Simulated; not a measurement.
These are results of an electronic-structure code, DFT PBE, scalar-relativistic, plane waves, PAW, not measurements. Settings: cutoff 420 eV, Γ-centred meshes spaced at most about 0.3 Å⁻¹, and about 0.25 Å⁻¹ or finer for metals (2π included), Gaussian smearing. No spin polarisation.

All energies are static (0 K, no zero-point motion).

Two forms of In₃Se₂ were relaxed alike.

A.

```
CELL_PARAMETERS angstrom
2.08390 1.20314 9.30833
-2.08390 1.20314 9.30833
0.00000 -2.40628 9.30833
ATOMIC_POSITIONS crystal
In 0.79417 0.79417 0.79417
In 0.20583 0.20583 0.20583
In 0.00000 0.00000 0.00000
Se 0.40569 0.40569 0.40569
Se 0.59431 0.59431 0.59431
```

B.

```
CELL_PARAMETERS angstrom
4.15954 0.00000 0.00000
-2.07977 3.60227 0.00000
0.00000 0.00000 10.30000
ATOMIC_POSITIONS crystal
In 0.66667 0.33333 0.14591
In 0.66667 0.33333 0.85409
In 0.33333 0.66667 0.50000
Se 0.00000 0.00000 0.28532
Se 0.00000 0.00000 0.71467
```

Question: Which form is favoured at zero pressure, and by what margin per atom?

Answer: A is lower, by 86 meV/atom. A has the anti-tetradymite type, space group R-3m (No. 166), 28.0 Å³/atom and no gap on its mesh; B has space group P-6m2 (No. 187), 30.9 Å³/atom and no gap. Counting Se atoms around In (those within 1.25 times the shortest such distance or 1.15 times the sum of covalent radii, 1.27 where that leaves under three; the shortest distance is added where it exceeds 1.18 times the sum of covalent radii; a slash parts the counts of unlike sites), A has In 3/6 from 3.1 Å and B has In 3/6 from 3.3 Å. The denser one is the lower, and pressure would at first widen the difference. In A, In on a site of symmetry 3m is surrounded by 3 Se at 2.86 Å and 3 In at 3.25 Å; In on a site of symmetry -3m has 6 Se at 3.14 Å; around Se lie 3 In at 2.86 Å and 3 In at 3.14 Å. In B, In on a site of symmetry 3m has 3 Se at 2.80 Å and 1 In at 3.01 Å; around In on a site of symmetry -6m2 lie 6 Se at 3.26 Å; Se is surrounded by 3 In at 2.80 Å and 3 In at 3.26 Å. Both come from invented guesses.

In R-3m, P-6m2 an odd number of electrons in the primitive cell allows no gap without spin; a larger cell or a magnetic state could open one. Cells relaxed within their symmetry can be saddle points.
